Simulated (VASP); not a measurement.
# CrO₂: spin and orbital moments with spin-orbit coupling

CrO₂, sheet, 3 atoms in the cell. PBE, spin-orbit coupling; PAW potentials O, Cr_pv (PBE set).

U: none.

## Input

INCAR:
```
SYSTEM = CrO2
PREC = Accurate ; ENCUT = 600
EDIFF = 1E-7 ; NELM = 200
ALGO = All ; ISMEAR = 0
SIGMA = 0.02 ; LREAL = .False.
LASPH = .True. ; LMAXMIX = 4
LORBIT = 11 ; LWAVE = .False.
LCHARG = .False. ; GGA = PE
GGA_COMPAT = .False. ; ISYM = -1
LSORBIT = .True. ; LORBMOM = .True.
MAGMOM = 0 0 0 0 0 0 0 0 4 ; NBANDS = 42
AMIX = 0.2 ; BMIX = 1E-4
AMIX_MAG = 0.8 ; BMIX_MAG = 1E-4
```

KPOINTS:
```
Automatic mesh
0
Gamma
  10 10 1
  0 0 0
```

POSCAR:
```
CrO2
1.0
    2.9799359938      0.0000000000      0.0000000000
    1.4899679969      2.5807002723      0.0000000000
    0.0000000000      0.0000000000     17.8465655097
O Cr
2 1
Direct
    0.0000000000      0.0000000000      0.5517344782
    0.3333333333      0.3333333333      0.4482655218
    0.6666666667      0.6666666667      0.5000000000
```

Commands:
```
cat potpaw_PBE.64/O/POTCAR potpaw_PBE.64/Cr_pv/POTCAR > POTCAR
mpirun -np 8 vasp_ncl > vasp.out
```

## Result

- Sizes of the spin moments (muB): 0.09, 0.09, 2.14
- Orbital moments along the spin (muB): 0.000, 0.000, -0.037

VASP 6.6.1 took 798 s on 8 cores (AMD EPYC 7R43 (Zen 3)), a shared host.
